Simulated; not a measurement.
The base level is the program, DFT PBE, scalar-relativistic, plane waves, PAW. Cutoff 420 eV, Γ-centred meshes of about 0.25 Å⁻¹ or finer for metals and 0.3 Å⁻¹ for insulators (2π included), Gaussian smearing. No spin polarisation.

Structures of Te₂As, relaxed with PBE:

A.

```cif
data_structure
_symmetry_space_group_name_H-M 'Pmmm'
_symmetry_Int_Tables_number 47
_cell_length_a 3.0377
_cell_length_b 3.9483
_cell_length_c 8.0217
_cell_angle_alpha 90.000
_cell_angle_beta 90.000
_cell_angle_gamma 90.000
_cell_volume 96.21
loop_
_atom_site_label
_atom_site_type_symbol
_atom_site_symmetry_multiplicity
_atom_site_Wyckoff_symbol
_atom_site_fract_x
_atom_site_fract_y
_atom_site_fract_z
_atom_site_occupancy
Te1 Te 2 q 0.00000 0.00000 0.23938 1
As1 As 1 g 0.00000 0.50000 0.50000 1
```

B.

```cif
data_structure
_symmetry_space_group_name_H-M 'P-3m1'
_symmetry_Int_Tables_number 164
_cell_length_a 4.2564
_cell_length_b 4.2564
_cell_length_c 5.4317
_cell_angle_alpha 90.000
_cell_angle_beta 90.000
_cell_angle_gamma 120.000
_cell_volume 85.22
loop_
_atom_site_label
_atom_site_type_symbol
_atom_site_symmetry_multiplicity
_atom_site_Wyckoff_symbol
_atom_site_fract_x
_atom_site_fract_y
_atom_site_fract_z
_atom_site_occupancy
Te1 Te 2 d 0.66667 0.33333 0.69805 1
As1 As 1 a 0.00000 0.00000 0.00000 1
```

C.

```cif
data_structure
_symmetry_space_group_name_H-M 'C2/m'
_symmetry_Int_Tables_number 12
_cell_length_a 11.5626
_cell_length_b 4.1793
_cell_length_c 9.3130
_cell_angle_alpha 90.000
_cell_angle_beta 125.754
_cell_angle_gamma 90.000
_cell_volume 365.22
loop_
_atom_site_label
_atom_site_type_symbol
_atom_site_symmetry_multiplicity
_atom_site_Wyckoff_symbol
_atom_site_fract_x
_atom_site_fract_y
_atom_site_fract_z
_atom_site_occupancy
Te1 Te 4 i 0.07434 0.50000 0.42308 1
Te2 Te 4 i 0.31059 0.00000 0.87023 1
As1 As 4 i 0.06994 0.00000 0.84639 1
```

With PBE the energies per atom relative to A are: B −12 meV, C −27 meV.

Question: What do the differences become with r2SCAN (500 eV) at these PBE geometries?

Answer: Two of them come within 10 meV/atom on cells that aren't relaxed at this level, so their order isn't resolved.

```csv
cell,group,"coarse PBE screen (meV/atom, to 10)","PBE, fine mesh (meV/atom)",r2SCAN at the PBE cell (meV/atom),r2SCAN pressure (GPa),gap PBE (eV),gap r2SCAN (eV)
A,Pmmm,0,0,0,-0.8,0.00,0.00
B,P-3m1,-40,-12,-6,-0.8,0.00,0.00
C,C2/m,-40,-27,-50,-0.7,0.00,0.00
```

Energies count from A, gaps are read on the mesh, and pressure is positive in compression.

Even the lowest cell shown lies +0.05 eV/atom against the elements' standard structures at this level. The k mesh leaves some 4 meV/atom of noise in the energy of each metallic cell. No dispersion correction is applied, so the spacing and binding between layers, chains or molecules are poorly described (Pmmm, C2/m), and this can change margins and order among such cells. These runs have no spin–orbit coupling, which can matter for Te. In Pmmm, P-3m1 an odd number of electrons in the primitive cell allows no gap without spin; a larger cell or a magnetic state could open one. With atoms moved at random, C came back. A and B had no clear such test and can be saddle points.

Wall time of the runs, where recorded: r2SCAN single point (3 runs, 3 to 6 atoms), 45 to 97 s each on one thread; PBE cell relaxation (3 runs, 3 to 6 atoms), 3.3 to 5.5 min each on one thread; PBE phonon run, 27 min on 3 threads. They ran on Intel Xeon at 2.7 GHz. Launch command of the longest: `dft run input.yaml --threads 3 --pin off --max-ram 7680MiB --backend cpu --events-out ev --progress --plain --runs-dir out`. This isn't a like-for-like benchmark. The hosts were shared, and the program was a development build.
